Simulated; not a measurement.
This log comes from an electronic-structure code, run on HfTe2 in the CdI2-type structure. The geometry is the r2SCAN+rVV10 minimum.

The cell given to it:
```
Hf Te
1.0
     3.97431    0.00000    0.00000
    -1.98715    3.44185    0.00000
     0.00000    0.00000    6.76008
Hf Te
1 2
Direct
  0.00000 0.00000 0.00000
  0.33333 0.66667 0.25810
  0.66667 0.33333 0.74190
```

Output, abridged:
```
scf.n_extra_bands = 4 over 29 filled bands (N_el = 58.0): the run solves 33 bands
Crystal: 3 atoms, lattice volume = 92.471 Å³
Basis set: ecut = 500 eV, 2371 PW (Γ)
Symmetry: 12 space group operations
Space group: P-3m1 (ITA 164)
k-points: 69 of 576
preconditioner: auto → Resta (q_TF=auto, 2.524 Å⁻¹)  ε∞=4.5  [σ=0.020 eV  ℏωp=21.2 eV]
SCF 1 converged in 7 iterations: F = -29725.672674 eV  dr2 = 9.86e-8
SCF converged after 7 iterations
Free energy (F): -29725.672674 eV
Internal energy: -29725.672126 eV  (E = F + TS)
E sigma→0 (E₀):  -29725.672400 eV
Entropy (-TS):   -0.000549 eV (-0.183 meV/atom)
Fermi energy:    10.950940 eV
--- Per-component energies (eV) ---
  E_band       = -707.485609
  E_kinetic    = 781.865391
  E_local      = -10092.336785
  E_nonlocal   = -1869.126821
  E_hartree    = 5159.502468
  E_xc         = -513.364761
  E_vxc        = -515.512331
  E_paw        = -16324.056607
  E_vpaw       = 640.906778
  E_vtau       = 27.725370
  E_ewald      = -6869.046170
  E_core_change = 0.891233
  E_smearing   = -0.000549
--- Forces (eV/Å), atoms counted from 1 ---
  atom   1  Hf      0.00000      0.00000      0.00000
  atom   2  Te      0.00000      0.00000    -0.02634
  atom   3  Te      0.00000      0.00000      0.02634
--- Stress (GPa, compression-positive) ---
        0.990402       0.000000       0.000000
        0.000000       0.990402       0.000000
        0.000000       0.000000       0.974578
  P = ⅓ Tr σ = 0.9851 GPa (9.851 kbar)
--- Band table (eV; the first three rows and the last of 69) ---
  k-point 0: bands = […, 5.4662, 8.4350, 8.4350, 10.8123, 11.1104, 11.1104, 11.8752, 11.8752, 11.8823, 14.8846]
  k-point 1: bands = […, 6.0081, 8.4649, 8.4649, 9.5815, 10.9976, 10.9976, 11.8647, 11.8647, 12.3223, 15.1191]
  k-point 2: bands = […, 6.9110, 8.3134, 8.4964, 8.4964, 10.8901, 10.8901, 11.8532, 11.8532, 12.4796, 15.3748]
  k-point 68: bands = […, 6.5336, 6.7452, 6.7452, 7.7781, 8.6814, 8.6814, 12.5987, 12.8509, 12.8509, 15.3499]
```

bands.tsv, columns around the gap (it counts bands from 0):
```tsv
# k_distance	band_24	band_25	band_26	band_27	band_28	band_29	band_30	band_31	band_32
# fermi_ev = 10.950940
# [0, 0, 0] at k_distance = 0.000000
# [0.5, 0, 0] at k_distance = 0.912763
# [0.3333333333, 0.3333333333, 0] at k_distance = 1.439746
# [0, 0, 0.5] at k_distance = 2.591623
# [0.5, 0, 0.5] at k_distance = 3.504385
# [0.3333333333, 0.3333333333, 0.5] at k_distance = 4.031369
# levels_relative_to = fermi_ev
0.000	-2.516	-2.516	-0.139	0.159	0.159	0.924	0.924	0.931	3.934
0.913	-3.725	-2.936	-2.816	-2.494	-1.619	0.147	2.476	2.568	3.569
1.440	-3.963	-3.963	-2.719	-2.719	-2.525	1.529	2.488	2.488	3.546
2.592	-2.638	-2.455	-2.455	-0.061	-0.061	0.902	0.902	1.529	4.424
3.504	-4.413	-2.908	-2.709	-1.449	-1.243	-0.074	2.466	2.599	3.955
4.031	-4.206	-4.206	-3.173	-2.270	-2.270	1.648	1.900	1.900	4.399
```
In order the rows are Γ, M, K, A, L, H.

Problem. Which of these blocks stood in the input: relax, gw, phonons, dielectric, magnetization (spin_orbit)?

Solution. None of them. A single point prints forces and stress when the output block asks for them.

Problem. Which k mesh was typed?

Solution. 12×12×4, Γ-centred. The answer isn't unique; the calculation gave this one.

Problem. How were the bands filled?

Solution. With smearing of width σ = 0.02 eV (Fermi-Dirac in this run).

Problem. Which functional?

Solution. r2SCAN. The term E_vtau belongs to a meta-GGA, which reads the kinetic-energy density. There is no exchange loop, so no exact exchange. The lines shown narrow the functional down without fixing it; this is the one that was run.

With r2SCAN the bands overlap by 0.23 eV (counted from 1, band 29 peaks at Γ and band 30 bottoms out at L): no gap.

Spin-unpolarised throughout; all numbers are computed.

No spin-orbit coupling is included; it can move band edges with weight on the heavy atoms by tenths of an eV.

Where bands overlap the cell is a metal at that level, and these k meshes limit energies, forces and stress. Overlaps of a few tenths of an eV in semilocal functionals can be an artefact that a hybrid or GW lifts.

Time and hardware: 4 timed runs behind this (inputs of 3 atoms) took 8.8 to 81 s of wall time each, on 2 threads (processor not recorded). Among them: r2SCAN single point, 15 s; r2SCAN+rVV10 relaxation, 81 s. Each time covers all that its run computed. The program was a development build.
